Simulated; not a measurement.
Method: DFT PBE, scalar-relativistic, plane waves, PAW. All cells share a 420 eV cutoff and Γ-centred k meshes spaced about 0.3 Å⁻¹ or finer (0.25 for metals, 2π included). No spin polarisation.

These are static total energies at zero pressure.

Two forms of Sc2Ta were relaxed alike.

A.

```xyz
3
Lattice="3.1140 0.0000 0.0000 -1.5570 2.6968 0.0000 0.0000 0.0000 7.7776" Properties=species:S:1:pos:R:3 pbc="T T T"
Sc    0.0000    1.7979    2.4400
Sc    1.5570    0.8989    5.3376
Ta    0.0000    0.0000    0.0000
```

B.

```xyz
6
Lattice="3.1307 0.0000 0.0000 -1.5654 2.7113 0.0000 0.0000 0.0000 15.3352" Properties=species:S:1:pos:R:3 pbc="T T T"
Sc    0.0000    1.8075   13.9370
Sc    1.5654    0.9038    6.2694
Sc    0.0000    1.8075    9.0658
Sc    1.5654    0.9038    1.3982
Ta    0.0000    1.8075    3.8338
Ta    1.5654    0.9038   11.5014
```

Question: Which would you expect to be lower, and how large is the difference?

Answer: B is lower, by 30 meV/atom. A has Sc and Ta ordered on fcc sites, space group P-3m1 (No. 164), 21.8 Å³/atom and no gap on its mesh; B has the 2H molybdenite type, space group P6_3/mmc (No. 194), 21.7 Å³/atom and no gap. Even the lower one lies +0.14 eV/atom against the reference forms of the elements (uncorrected), so neither is stable at this level. In A, around Sc lie 3 Ta at 3.03 Å, 6 Sc at 3.11 Å and 3 Sc at 3.41 Å; Ta has 6 Sc at 3.03 Å and 6 Ta at 3.11 Å. In B, Sc is surrounded by 3 Ta at 3.03 Å, 6 Sc at 3.13 Å and 3 Sc at 3.33 Å; Ta has 6 Sc at 3.03 Å and 6 Ta at 3.13 Å. Both come from trial cells of a structure search, whose lowest cell (Cmcm, 21.6 Å³/atom) lies 47 meV/atom below the lower of the two.

The k mesh leaves some 4 meV/atom of noise in the energy of each metallic cell. Spin–orbit coupling, which can matter for Ta, is left out. Trial moments fell under 0.15 μB along the way in P-3m1 and P6_3/mmc; another start might hold them. Cells relaxed within their symmetry can be saddle points. Some candidate types were left out of the draw beforehand, so a known form may be missing.

Wall time of the runs with 3 to 6 atoms in the input, where recorded: PBE single point (2 runs), 12 to 26 s each; PBE cell relaxation (3 runs), 86 s to 2.4 min each. They ran on one thread of Intel Xeon at 2.5 GHz (Skylake/Cascade Lake). Launch command: `dft run input.yaml --threads 1 --pin off --max-ram 2560MiB --backend cpu --events-out ev --progress --plain --runs-dir out`. Each time covers all that its run computed. The hosts were shared, and the program was a development build.
